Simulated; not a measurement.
Relaxing Te3O2

These are results of DFT PBE, scalar-relativistic, plane waves, PAW, not measurements. Cutoff 420 eV, Γ-centred k mesh, Gaussian smearing, no spin polarisation in the final step.

Te3O2 was placed on the anti-tetradymite structure type (R-3m, No. 166), with O in place of Bi, at a guessed volume.

```
CELL_PARAMETERS angstrom
1.92976 1.11415 8.94540
-1.92976 1.11415 8.94540
0.00000 -2.22829 8.94540
ATOMIC_POSITIONS crystal
Te 0.00000 0.00000 0.00000
Te 0.20950 0.20950 0.20950
Te 0.79050 0.79050 0.79050
O 0.40000 0.40000 0.40000
O 0.60000 0.60000 0.60000
```

Cell and atoms relax at zero pressure; the relaxation can't lower the symmetry of the start. After a coarse first stage the cell is made exact in the group found at 0.06 Å.

Energies over the elements count from the elements' standard structures at the same level (O₂ as a molecule), with no empirical corrections.

(1) Describe the relaxed structure.

(2) What are its volume, energy, density and gap?

## Answers

(1) It keeps R-3m (No. 166), but not the shape of the type it started on. Conventional cell: a = 3.523 Å, c = 31.797 Å. Te on Wyckoff site a (1 atom of the primitive cell) has 6 O at 2.27 Å; Te on Wyckoff site c (2 atoms of the primitive cell) is coordinated by 3 Te at 3.01 Å, 6 Te at 3.52 Å and 3 O at 3.77 Å; O has 3 Te at 2.27 Å.

Space group R-3m:H (No. 166). a = 3.523 Å, b = 3.523 Å, c = 31.797 Å, α = 90.00°, β = 90.00°, γ = 120.00°
```tsv
atom	site	symmetry	x	y	z
Te	3a	-3m	0.0000	0.0000	0.0000
Te	6c	3m	0.3333	0.6667	0.8682
O	6c	3m	0.6667	0.3333	0.6987
```

(2) The volume per atom is 22.8 Å³. The density is 6.0 g/cm³, the energy over the elements is -0.15 eV/atom and the gap on the 12×12×12 mesh is 0 eV (a metal).

The final run used a 12×12×12 mesh on its 5-atom cell and 0.10 eV smearing. The k mesh leaves about 4 meV/atom of noise in metals. No dispersion correction is applied, so the spacing between layers, chains or molecules is poorly fixed, and with it the volume and density. Spin–orbit coupling is left out. Symmetry constrained the relaxation, so the result can be a saddle point. The steps took of the order of 13 core-minutes in all.